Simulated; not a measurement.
Level of theory: DFT PBE, scalar-relativistic, plane waves, PAW. All cells share a 420 eV cutoff and Γ-centred k meshes spaced at most about 0.3 Å⁻¹ (about 0.25 or finer for metals, 2π included). No spin polarisation in the final relaxations.

All energies are static (0 K, no zero-point motion). All come from trial cells, and lower structures may exist.

Problem. Which of these relaxed structures of Al is the lowest in energy?
A.

```
Al
1.0
    -1.73849    1.73849    1.40724
     1.73849   -1.73849    1.40724
     1.73849    1.73849   -1.40724
Al
1
Direct
  0.50000 0.50000 0.00000
```

B.

```
Al
1.0
     0.00000    2.02071    2.02071
     2.02071    0.00000    2.02071
     2.02071    2.02071    0.00000
Al
1
Direct
  0.50000 0.50000 0.50000
```

Solution. B. It has the fcc type, space group Fm-3m (No. 225); the next, A, with space group I4/mmm (No. 139), lies 74 meV/atom higher. Counting all near atoms (those within 1.25 times the shortest distance at each site; a plus sign parts nearer from farther groups), the lowest has Al 12 and the next has Al 10+4.

Cells relaxed within their symmetry can be saddle points. The Fm-3m cell of Al came from shaking the I4/mmm one. The part of the Crystallography Open Database at hand lists Al in space groups No. 225, 229; sharing a group (Fm-3m) doesn't make a cell the listed structure. Some structure types and database cells were kept out of the candidates from the start, so a known form may be missing.

Of two of the runs behind this (PBE cell relaxation), the shorter needed 82 s of wall time and the longer 3.2 min, on one thread of Arm Neoverse V2. Launch command: `dft run input.yaml --threads 1 --pin off --max-ram 2560MiB --backend cpu --events-out ev --progress --plain --runs-dir out`. The hosts were shared, so the times are rough. The program was a development build.
